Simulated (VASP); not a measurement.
# Which face does K expose?, part 2 of 4

Aim: compare the low-index faces of K at one level of theory.

VASP 6.6.1; PBE; plane waves and PAW (K_pv).

So far. Step 3 (The bulk reference, job self-consistent run, k-mesh …): The run ends at a pressure of -0.01 GPa.

## Step 4: Relaxing the slab, 7 atoms, face K(110)

System of this step: K(110). The cell holds 7 atoms: 7 K. Cell: a = 5.288 Å, b = 4.580 Å, c = 37.437 Å, α = 90.0°, β = 90.0°, γ = 54.7°. It derives from K. 7 layers of bcc K, cut at this functional's lattice. Vacuum lies along c.

All atoms relax at the fixed cell.

INCAR reads:

```
SYSTEM = K
PREC = Normal
ENCUT = 320
EDIFF = 1E-05
NELM = 120
ISMEAR = 1
SIGMA = 0.15
LREAL = .FALSE.
ALGO = Fast
GGA = PE
NBANDS = 31
LORBIT = 11
LWAVE = .FALSE.
LCHARG = .FALSE.
KPAR = 4
LASPH = .TRUE.
IBRION = 2
NSW = 40
ISIF = 2
EDIFFG = -0.03
POTIM = 0.4
MAXMIX = 40
```

POSCAR reads:

```
K
1.0
    5.2883596070      0.0000000000      0.0000000000
    2.6441798035      3.7394349395      0.0000000000
    0.0000000000      0.0000000000     37.4366096368
K
7
Direct
    0.0000000000      0.0000000000      0.2003386500
    0.5000000000      0.0000000000      0.3002257700
    0.0000000000      0.0000000000      0.4001128800
    0.5000000000      0.0000000000      0.5000000000
    0.0000000000      0.0000000000      0.5998871200
    0.5000000000      0.0000000000      0.6997742300
    0.0000000000      0.0000000000      0.7996613500
```

KPOINTS reads:

```
Automatic mesh
0
Gamma
8 8 1
0 0 0
```

The projector-augmented-wave data sets are K_pv (PBE family, release 64).

Launch:

```
mpirun -np 4 vasp_std
```

Output:

```text
[banner, memory and clock lines left out]
running    4 mpi-ranks, on    1 nodes
 distrk:  each k-point on    1 cores,    4 groups
 distr:  one band on    1 cores,    1 groups

 POSCAR found type information on POSCAR K
 POSCAR found :  1 types and       7 ions
 LDA part: xc-table for (Slater+PW92), standard interpolation
 POSCAR, INCAR and KPOINTS ok, starting setup
 FFT: planning ... GRIDC
 FFT: planning ... GRID_SOFT
 FFT: planning ... GRID
 WAVECAR not read
 entering main loop
       N       E                     dE             d eps       ncg     rms          rms(c)
DAV:   1     0.105890844387E+03    0.10589E+03   -0.16574E+04  1806   0.786E+02
DAV:   2    -0.326948881354E+01   -0.10916E+03   -0.10424E+03  1463   0.169E+02
DAV:   3    -0.696114819192E+01   -0.36917E+01   -0.35719E+01  1603   0.249E+01
DAV:   4    -0.707151848150E+01   -0.11037E+00   -0.11019E+00  1636   0.397E+00
DAV:   5    -0.707653258226E+01   -0.50141E-02   -0.50132E-02  1696   0.649E-01    0.370E+00
RMM:   6    -0.727355487575E+01   -0.19702E+00   -0.31669E-01  1457   0.122E+00    0.260E+00
RMM:   7    -0.716350490620E+01    0.11005E+00   -0.10830E-01  1372   0.102E+00    0.238E+00
RMM:   8    -0.691651146038E+01    0.24699E+00   -0.55505E-02  1436   0.769E-01    0.321E-01
RMM:   9    -0.691664385965E+01   -0.13240E-03   -0.75905E-03  1474   0.308E-01    0.190E-01
RMM:  10    -0.691641990116E+01    0.22396E-03   -0.42851E-03  1399   0.278E-01    0.575E-02
RMM:  11    -0.691646283133E+01   -0.42930E-04   -0.68623E-04  1456   0.968E-02    0.396E-02
RMM:  12    -0.691656214406E+01   -0.99313E-04   -0.67177E-04  1419   0.752E-02    0.194E-02
RMM:  13    -0.691654590561E+01    0.16238E-04   -0.14567E-04  1029   0.328E-02    0.136E-02
RMM:  14    -0.691652693116E+01    0.18974E-04   -0.17313E-04  1353   0.503E-02    0.130E-02
RMM:  15    -0.691650935371E+01    0.17577E-04   -0.28333E-05   923   0.155E-02    0.912E-03
RMM:  16    -0.691654988728E+01   -0.40534E-04   -0.25830E-05   873   0.199E-02    0.357E-03
RMM:  17    -0.691657383431E+01   -0.23947E-04   -0.71172E-06   792   0.103E-02    0.394E-03
RMM:  18    -0.691662394531E+01   -0.50111E-04   -0.14562E-05   682   0.877E-03    0.144E-03
RMM:  19    -0.691663359794E+01   -0.96526E-05   -0.37432E-06   739   0.790E-03
   1 F= -.69166336E+01 E0= -.69168245E+01  d E =-.691663E+01
 curvature:   0.00 expect dE= 0.000E+00 dE for cont linesearch  0.000E+00
 trial: gam= 0.00000 g(F)=  0.120E-04 g(S)=  0.000E+00 ort = 0.000E+00 (trialstep = 0.100E+01)
 search vector abs. value=  0.120E-04
 reached required accuracy - stopping structural energy minimisation
```

Elapsed: 56 s, on 4 MPI ranks of AMD EPYC 7R43, shared host; peak memory 1.4 GiB; 3.6 min of CPU time.

From OUTCAR (step 4):

```text
  LATTYP: Found a base centered orthorhombic cell.
 ALAT       =     5.2883596070
 B/A-ratio  =     1.4142135624
 C/A-ratio  =     7.0790589935

 Subroutine GETGRP returns: Found  8 space group operations
 (whereof  8 operations were pure point group operations)

The static configuration has the point symmetry D_2h.

 Found     21 irreducible k-points:

   k-points           NKPTS =     21   k-points in BZ     NKDIM =     21   number of bands    NBANDS=     31

   dimension x,y,z NGX =    24 NGY =   20 NGZ =  168
   dimension x,y,z NGXF=    48 NGYF=   40 NGZF=  336

   ENCUT  =  320.0 eV  23.52 Ry    4.85 a.u.   7.71  6.68 54.60*2*pi/ulx,y,z

   NELECT =      49.0000    total number of electrons

 E-fermi :  -1.4794

 k-point     1 :       0.0000    0.0000    0.0000
  band No.  band energies     occupation
    ...
     24      -3.2327      2.00000
     25      -2.8987      2.00000
     26      -2.4857      2.00000
     27      -2.0053      2.00001
     28      -1.4939      1.16236
     29      -0.8446     -0.00000
     30      -0.4741     -0.00000
     31       0.0385     -0.00000

 k-point     2 :       0.1250   -0.0000    0.0000
  band No.  band energies     occupation
    ...
     23      -3.3256      2.00000
     24      -3.0916      2.00000
     25      -2.7602      2.00000
     26      -2.3501      2.00000
     27      -1.8726      2.00132
     28      -1.3634      0.03438
     29      -0.7621     -0.00000
     30      -0.3642     -0.00000
     31       0.1342     -0.00000

  Total       -0.3040655      0.0145659     -0.1324126      0.0000000      0.0000000      0.0000000
  in kB       -0.6580430      0.0315229     -0.2865605      0.0000000      0.0000000      0.0000000
  external PRESSURE =      -0.3043602 kB  Pullay stress =       0.0000000 kB

  energy-cutoff  :      320.00
  volume of cell :      740.33
      direct lattice vectors                 reciprocal lattice vectors
     5.288359607  0.000000000  0.000000000     0.189094554 -0.133710041  0.000000000
     2.644179804  3.739434940  0.000000000     0.000000000  0.267420082  0.000000000
     0.000000000  0.000000000 37.436609637     0.000000000  0.000000000  0.026711821

 POSITION                                       TOTAL-FORCE (eV/Angst)
 -----------------------------------------------------------------------------------
      0.00000      0.00000      7.50000        -0.000000      0.000000      0.010009
      2.64418      0.00000     11.23943        -0.000000      0.000000     -0.007283
      0.00000      0.00000     14.97887         0.000000      0.000000      0.001622
      2.64418      0.00000     18.71830         0.000000      0.000000      0.000000
      0.00000      0.00000     22.45774         0.000000      0.000000     -0.001622
      2.64418      0.00000     26.19717         0.000000      0.000000      0.007283
      0.00000      0.00000     29.93661         0.000000      0.000000     -0.010009
 -----------------------------------------------------------------------------------
    total drift:                                0.000000     -0.000000      0.000000

  FREE ENERGIE OF THE ION-ELECTRON SYSTEM (eV)
  ---------------------------------------------------
  free  energy   TOTEN  =        -6.9166335979 eV

  energy  without entropy=       -6.9172062554  energy(sigma->0) =       -6.91682448

 total charge
# of ion       s       p       d       tot
------------------------------------------
    1        0.155   5.989   0.008   6.152
    2        0.148   6.006   0.012   6.166
    3        0.148   6.008   0.011   6.167
    4        0.147   6.008   0.011   6.166
    5        0.148   6.008   0.011   6.167
    6        0.148   6.006   0.012   6.166
    7        0.155   5.989   0.008   6.152
--------------------------------------------------
tot          1.050  42.014   0.072  43.136

[... 1 part as in an earlier step ...]

[... 7 further parts left out ...]
```

CONTCAR:

```
K
   1.00000000000000
     5.2883596070000003    0.0000000000000000    0.0000000000000000
     2.6441798035000001    3.7394349395000002    0.0000000000000000
     0.0000000000000000    0.0000000000000000   37.4366096368000001
  K
     7
Direct
     0.0000000000000000    0.0000000000000000    0.2003386499999991
     0.5000000000000000    0.0000000000000000    0.3002257699999973
     0.0000000000000000    0.0000000000000000    0.4001128800000018
     0.5000000000000000    0.0000000000000000    0.5000000000000000
     0.0000000000000000    0.0000000000000000    0.5998871199999982
     0.5000000000000000    0.0000000000000000    0.6997742300000027
     0.0000000000000000    0.0000000000000000    0.7996613500000009
```

The run keeps the 8 symmetry operations of its start, so it cannot find a distortion of lower symmetry.

No atom moved by 0.005 Å in the relaxation.

This step gave:

- electronic cycles: 19
- electrons: 49
- free energy (TOTEN): -6.917 eV
- energy at zero smearing: -6.917 eV
- Fermi energy: -1.479 eV

The start already met the threshold, so nothing moved, which says little where the restoring forces are soft.

## Step 5: Vacuum level and density of states, 7 atoms, face K(110)

A static run writes the electrostatic potential without exchange and correlation (LVHAR), which is flat in the vacuum and gives the level to count from. The dipole correction cancels the field that unlike faces would set up across the vacuum.

INCAR reads:

```
SYSTEM = K
PREC = Normal
ENCUT = 320
EDIFF = 1E-06
NELM = 120
ISMEAR = 1
SIGMA = 0.15
LREAL = .FALSE.
ALGO = Fast
GGA = PE
NBANDS = 31
LORBIT = 11
LWAVE = .FALSE.
LCHARG = .TRUE.
KPAR = 4
LASPH = .TRUE.
IDIPOL = 3
LDIPOL = .TRUE.
DIPOL = 0.5 0.5 0.5
LVHAR = .TRUE.
LVACPOTAV = .TRUE.
NEDOS = 1500
```

POSCAR is that of step 4.

KPOINTS is that of step 4.

Launch:

```
mpirun -np 4 vasp_std
```

Output:

```text
[... set-up lines as in an earlier step ...]
 entering main loop
       N       E                     dE             d eps       ncg     rms          rms(c)
[... 1 cycle as in an earlier step ...]
DAV:   2    -0.326948881337E+01   -0.10916E+03   -0.10424E+03  1463   0.169E+02
DAV:   3    -0.696114819188E+01   -0.36917E+01   -0.35719E+01  1603   0.249E+01
DAV:   4    -0.707151848147E+01   -0.11037E+00   -0.11019E+00  1636   0.397E+00
DAV:   5    -0.707653258227E+01   -0.50141E-02   -0.50132E-02  1696   0.649E-01    0.370E+00
RMM:   6    -0.727354594327E+01   -0.19701E+00   -0.31661E-01  1689   0.122E+00    0.260E+00
RMM:   7    -0.716423599331E+01    0.10931E+00   -0.12829E-01  1660   0.101E+00    0.237E+00
RMM:   8    -0.691669545934E+01    0.24754E+00   -0.46199E-02  1658   0.750E-01    0.319E-01
RMM:   9    -0.691665801913E+01    0.37440E-04   -0.66234E-03  1688   0.299E-01    0.187E-01
RMM:  10    -0.691642297536E+01    0.23504E-03   -0.40854E-03  1612   0.274E-01    0.574E-02
RMM:  11    -0.691647202227E+01   -0.49047E-04   -0.60748E-04  1691   0.936E-02    0.385E-02
RMM:  12    -0.691655378483E+01   -0.81763E-04   -0.66751E-04  1677   0.733E-02    0.181E-02
RMM:  13    -0.691654482293E+01    0.89619E-05   -0.12515E-04  1691   0.320E-02    0.130E-02
RMM:  14    -0.691652863075E+01    0.16192E-04   -0.13696E-04  1667   0.437E-02    0.109E-02
RMM:  15    -0.691651075670E+01    0.17874E-04   -0.23572E-05  1536   0.142E-02    0.797E-03
RMM:  16    -0.691656297788E+01   -0.52221E-04   -0.29779E-05  1641   0.216E-02    0.444E-03
RMM:  17    -0.691657532062E+01   -0.12343E-04   -0.46211E-06  1204   0.780E-03    0.369E-03
RMM:  18    -0.691662556857E+01   -0.50248E-04   -0.13581E-05  1265   0.980E-03    0.131E-03
RMM:  19    -0.691663344004E+01   -0.78715E-05   -0.22516E-06  1080   0.537E-03    0.154E-03
RMM:  20    -0.691663578902E+01   -0.23490E-05   -0.86075E-07   885   0.360E-03    0.405E-04
RMM:  21    -0.691663795122E+01   -0.21622E-05   -0.56846E-07   879   0.249E-03    0.618E-04
RMM:  22    -0.691663811827E+01   -0.16705E-06   -0.43395E-08   381   0.873E-04
 -----------------------------------------------------------------------------
|                                                                             |
|           W    W    AA    RRRRR   N    N  II  N    N   GGGG   !!!           |
|           W    W   A  A   R    R  NN   N  II  NN   N  G    G  !!!           |
|           W    W  A    A  R    R  N N  N  II  N N  N  G       !!!           |
|           W WW W  AAAAAA  RRRRR   N  N N  II  N  N N  G  GGG   !            |
|           WW  WW  A    A  R   R   N   NN  II  N   NN  G    G                |
|           W    W  A    A  R    R  N    N  II  N    N   GGGG   !!!           |
|                                                                             |
|     Did not find any points to average over, which means that no vacuum     |
|     field-free region was found. Please increase the size of  your cell     |
|     in the dimension of the dipole correction to obtain accurate            |
|     workfunction values.                                                    |
|                                                                             |
 -----------------------------------------------------------------------------

   1 F= -.69166381E+01 E0= -.69168297E+01  d E =0.574725E-03
```

The job ended after 68 s (4 MPI ranks; peak memory 1.4 GiB).

Parts of OUTCAR (step 5):

```text
   NELECT =      49.0000    total number of electrons

 dipolmoment           0.000000      0.000000      0.000000 electrons x Angstroem

 E-fermi :  -1.4792

 k-point     1 :       0.0000    0.0000    0.0000
  band No.  band energies     occupation
    ...
     24      -3.2326      2.00000
     25      -2.8985      2.00000
     26      -2.4856      2.00000
     27      -2.0052      2.00001
     28      -1.4937      1.16221
     29      -0.8445     -0.00000
     30      -0.4768     -0.00000
     31       0.0367     -0.00000

  Total       -0.3048624      0.0137015     -0.1338775      0.0000000      0.0000000      0.0000000
  in kB       -0.6597676      0.0296521     -0.2897308      0.0000000      0.0000000      0.0000000
  external PRESSURE =      -0.3066154 kB  Pullay stress =       0.0000000 kB

 POSITION                                       TOTAL-FORCE (eV/Angst)
 -----------------------------------------------------------------------------------
      0.00000      0.00000      7.50000         0.000000      0.000000      0.010073
      2.64418      0.00000     11.23943         0.000000      0.000000     -0.007775
      0.00000      0.00000     14.97887         0.000000      0.000000      0.001390
      2.64418      0.00000     18.71830         0.000000      0.000000      0.000000
      0.00000      0.00000     22.45774         0.000000      0.000000     -0.001390
      2.64418      0.00000     26.19717        -0.000000      0.000000      0.007775
      0.00000      0.00000     29.93661        -0.000000      0.000000     -0.010073
 -----------------------------------------------------------------------------------
    total drift:                                0.000000     -0.000000      0.000000

  FREE ENERGIE OF THE ION-ELECTRON SYSTEM (eV)
  ---------------------------------------------------
  free  energy   TOTEN  =        -6.9166381183 eV

  energy  without entropy=       -6.9172128430  energy(sigma->0) =       -6.91682969

 vacuum level on the upper side and lower side of the slab         0.864         0.864

[... 9 parts as in an earlier step ...]

[... 8 further parts left out ...]
```

This step gave:

- electronic cycles: 22
- dipole moment: 0, 0, 0 e·Å
- vacuum levels: 0.864, 0.864 eV
- work functions of the upper and lower face: 2.343, 2.343 eV

Zero at the Fermi level. Table of planar average of the electrostatic potential by height:

height (Å), planar average of the electrostatic potential (eV) and a bar from the least value:
```
        0       2.35 ##############################
        1       2.35 ##############################
        2       2.35 ##############################
        3       2.34 ##############################
        4       2.30 #############################
        5       2.10 ##########################
        6       1.31 ############
        7       0.67 
        8       0.88 ####
        9       1.65 ##################
       10       1.24 ##########
       11       0.93 #####
       12       0.87 ####
       13       1.81 ####################
       14       0.92 #####
       15       0.96 #####
       16       0.98 ######
       17       1.80 ####################
       18       0.84 ###
       19       0.91 ####
       20       1.32 ############
       21       1.59 ################
       22       0.91 ####
       23       0.88 ####
       24       1.66 ##################
       25       1.20 ##########
       26       0.95 #####
       27       0.84 ###
       28       1.83 #####################
       29       0.93 #####
       30       0.85 ###
       31       0.66 
       32       1.88 ######################
       33       2.25 ############################
       34       2.33 ##############################
       35       2.35 ##############################
       36       2.35 ##############################
       37       2.35 ##############################
```

Density of states in the PAW spheres, an atom over height of the layer and energy from the Fermi level.

Ten even steps from '0' (0.000 states/eV) to '9' (0.243 states/eV), each cell a mean:
```
9888889
9999999
6666666
5555555
4343434
2333332
0111110
0000000
0000000
0000000
0000000
0000000
0000000
0000000
0000000
0000000
0000000
0000000
0000000
0000000
0000000
0000000
```
Columns: height of the layer (Å) from 7.5 to 29.9; rows upwards: energy from the Fermi level (eV) from -7.9 to 0.5.

Valence density in the ca plane at fractional y = 0.000, with atoms of K within 0.2 Å of it. It is the smooth field of the valence electrons, not physical close to the nuclei.

Ten steps, logarithmic in the rise over the least value, from '0' (0.0 e/Å³) to '9' (3.0 e/Å³), each cell a mean:
```
00000126899863100000000000137999852000000000
00000124688742100000000000125787631000000000
11100012455421100111111000112455310000000000
32110011122111001123332100011122110000000000
65211000111100001256764210001111000000000000
87421000000000011478986311000000000000000000
98521000000000012589997411000000000000000000
98521000000000012579997411000000000000000000
86311000000000011367875210000110000000000000
53210001111110001134543110011111100000000000
21100011233211000112211100112333210000000000
10000113567531100011110000124676521000000000
00000125799852100000000000136898741000000000
00000136899863100000000001147999852000000000
```
Columns run along c (16.0 Å, from fractional 0.51 to 0.93 of the cell), rows up along a (5.3 Å). Atoms in or near the plane, at fractional coordinates: K at (0.60, 0.00), K at (0.70, 0.50), K at (0.80, 0.00).

The map of layer states is cut here 0.5 eV above the Fermi level, so it leaves out the states above that.

The vacuum level lies 2.34 eV above the Fermi level at the upper face; both faces agree, as the slab has next to no dipole.

The program warns that it found no field-free vacuum at its default tolerance, so these levels carry more doubt.

On this mesh the fine structure of the density of states is sampling noise, and high empty states may be cut by the number of bands.

(Part 2 of 4 ends here.)

[Lines on the potential files, build, host, timing and source positions are cut from VASP's logs without a mark.]

[Logs are printed without paths, hosts, clocks, repeated set-up lines and the standing remarks that a program may print on its own settings, such as how far it seeks lower states.]

[Hosts, paths, dates, database ids (printed as entryN), source tags and the programs' standing remarks are cut or masked in the printed files.]

[Runs that stopped without an error message from VASP are left out.]

[In band tables of VASP the shares of atoms and orbitals are scaled to a sum of 1 inside the atoms' spheres.]
